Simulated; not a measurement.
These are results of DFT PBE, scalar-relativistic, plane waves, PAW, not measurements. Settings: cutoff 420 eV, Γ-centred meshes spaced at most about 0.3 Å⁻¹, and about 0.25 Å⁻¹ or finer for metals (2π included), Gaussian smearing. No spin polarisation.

All energies are static (0 K, no zero-point motion).

Compare these two cells of LiSe3, each relaxed at this level.

A.

```
CELL_PARAMETERS angstrom
2.72877 1.57545 4.35282
-2.72877 1.57545 4.35282
0.00000 -3.15091 4.35282
ATOMIC_POSITIONS crystal
Li 0.00000 0.00000 0.00000
Se 0.00000 0.50000 0.00000
Se 0.00000 0.00000 0.50000
Se 0.50000 0.00000 0.00000
```

B.

```
CELL_PARAMETERS angstrom
3.96443 0.00000 0.00000
-1.98222 3.43330 0.00000
0.00000 0.00000 7.46765
ATOMIC_POSITIONS crystal
Li 0.00000 0.00000 0.50000
Se 0.66667 0.33333 0.67422
Se 0.66667 0.33333 0.32578
Se 0.66667 0.33333 0.00000
```

Question: Which is lower in energy, and by how much?

Answer: A is lower, by 70 meV/atom. A has space group R-3m (No. 166), 28.1 Å³/atom and no gap on its mesh; B has space group P-6m2 (No. 187), 25.4 Å³/atom and no gap. Counting Se atoms around Li (those within 1.25 times the shortest such distance or 1.15 times the sum of covalent radii, 1.27 where that leaves under three), A and B both have Li 6. B holds Se–Se chains (shortest 2.43 Å); in A the shortest Se–Se distance is 2.73 Å, near bonding range too. The lower one is the more open, so pressure narrows the difference. Both come from invented guesses.

In R-3m, P-6m2 an odd number of electrons in the primitive cell allows no gap without spin; a larger cell or a magnetic state could open one. Cells relaxed within their symmetry can be saddle points.
